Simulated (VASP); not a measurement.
A run of VASP 6.6.1 is set up as follows.

INCAR

```
SYSTEM = W8C3
PREC = Accurate
ENCUT = 520
EDIFF = 1E-6
ISMEAR = 1
SIGMA = 0.1
LREAL = .FALSE.
LASPH = .TRUE.
NELM = 60
ALGO = Normal
ISIF = 2
LWAVE = .FALSE.
LCHARG = .FALSE.
GGA = PE
IBRION = 2
NSW = 60
EDIFFG = -0.02
KPAR = 4
```

File KPOINTS:

```
regular mesh
0
G
  17 17 1
  0 0 0
```

File POSCAR:

```
W8C3
1.0
    2.9970000000      0.0000000000      0.0000000000
   -1.4985000000      2.5954781351      0.0000000000
    0.0000000000      0.0000000000     30.5200000000
W C
8 3
Direct
    0.3333333333      0.6666666667      0.2293577982
    0.6666666667      0.3333333333      0.3066841415
    0.3333333333      0.6666666667      0.3840104849
    0.6666666667      0.3333333333      0.4613368283
    0.3333333333      0.6666666667      0.5386631717
    0.6666666667      0.3333333333      0.6159895151
    0.3333333333      0.6666666667      0.6933158585
    0.6666666667      0.3333333333      0.7706422018
    0.0000000000      0.0000000000      0.3453473132
    0.0000000000      0.0000000000      0.5000000000
    0.0000000000      0.0000000000      0.6546526868
```

Potentials or basis: VASP PAW PBE potentials, release 64 (W_sv, C).

Run with:

```console
$ cat potpaw_PBE.64/W_sv/POTCAR potpaw_PBE.64/C/POTCAR > POTCAR
$ mpirun -np 4 vasp_std > vasp.out
```

Q: What does it give for the energy gained by relaxing?

A: 32.6 meV/atom.

Q: Predict the band gap on the k mesh.

A: None (metal or under the smearing width).

Forces on the atoms (eV/Å):
```
W    0.000  0.000 -0.006
W    0.000  0.000 -0.005
W    0.000  0.000  0.013
W    0.000  0.000  0.011
W    0.000  0.000 -0.011
W    0.000  0.000 -0.013
W    0.000  0.000  0.005
W    0.000  0.000  0.006
C    0.000  0.000 -0.001
C    0.000  0.000  0.000
C    0.000  0.000  0.001
```

Spin-orbit coupling is left out, which matters for the levels of W.

Run time: the PBE relaxation behind this (11 atoms in its input) took 41 min (wall time) on 4 MPI ranks of Intel Xeon Platinum 8259CL (Skylake/Cascade Lake). The host was shared, so the time is rough.
